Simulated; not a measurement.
Theory: DFT PBE, scalar-relativistic, plane waves, PAW. All cells share a 420 eV cutoff and Γ-centred k meshes spaced at most about 0.3 Å⁻¹ (about 0.25 or finer for metals, 2π included). Spin is collinear in cells that carry moments; the others ran without spin or lost their moments.

Each guess is relaxed in cell and atoms at zero pressure, on a coarse mesh first where it starts far from rest and then on a converged one. The steps can't lower the symmetry of the start, but it can rise. Energies are static (0 K, no zero-point motion).

Two unrelaxed guesses for WBr₂F₂:

Guess 1.

```xyz
5
Lattice="-2.3822 2.3822 5.6815 2.3822 -2.3822 5.6815 2.3822 2.3822 -5.6815" Properties=species:S:1:pos:R:3 pbc="T T T"
W     0.0000    0.0000    0.0000
Br    0.0000    2.3822    2.8408
Br    2.3822    0.0000    2.8408
F     0.0000    0.0000    4.4089
F     0.0000    0.0000    6.9542
```

Guess 2.

```xyz
5
Lattice="4.2071 0.0000 0.0000 -2.1036 3.6435 0.0000 0.0000 0.0000 8.2269" Properties=species:S:1:pos:R:3 pbc="T T T"
W     2.1036    1.2145    0.0000
Br    2.1036    1.2145    4.1135
Br    0.0000    2.4290    0.0000
F     0.0000    0.0000    5.8043
F     0.0000    0.0000    2.4226
```

**Question.** Which guess leads to the lower structure, and by how much?

**Answer.** Guess 1 ends lower, by 214 meV/atom. Guess 1: I4/mmm at 25.8 Å³/atom → I4/mmm at 19.7 Å³/atom; Guess 2: P-6m2 at 25.2 Å³/atom → P-6m2 at 17.4 Å³/atom. Counting Br or F atoms around W (for each partner element, those within 1.25 times its shortest distance or 1.15 times the sum of covalent radii, where it is the nearest in units of that sum or under 1.3; a plus sign parts groups by distance over the sum of covalent radii), the end of guess 1 has W 2+8 and the end of guess 2 has W 5+6. End of guess 1. Conventional cell: a = 5.603 Å, c = 6.289 Å. Around W lie 2 F at 1.85 Å and 8 Br at 3.21 Å; Br has 4 F at 2.81 Å, 2 Br at 3.14 Å and 4 W at 3.21 Å; F is surrounded by 1 W at 1.85 Å, 1 F at 2.60 Å and 4 Br at 2.81 Å. End of guess 2. Conventional cell: a = 4.389 Å, c = 5.216 Å. W is surrounded by 5 Br at 2.53–2.61 Å and 6 F at 2.78 Å; around Br on its first site lie 2 W at 2.61 Å and 6 F at 2.93 Å; F is surrounded by 1 F at 2.27 Å, 6 Br at 2.78–2.93 Å, 3 W at 2.78 Å and 1 F at 2.95 Å; 1 more site not described.

Ends held by symmetry can be saddle points. Neither end is the lowest form computed: that has space group P-3m1 (No. 164) and lies 8 meV/atom below the better end. Spin–orbit coupling, which can matter for W, is left out. A magnetic state wasn't ruled out in cells without spin, among them I4/mmm. Another magnetic order may lie lower. Some structure types and database cells were kept out of the candidates from the start, so a known form may be missing.
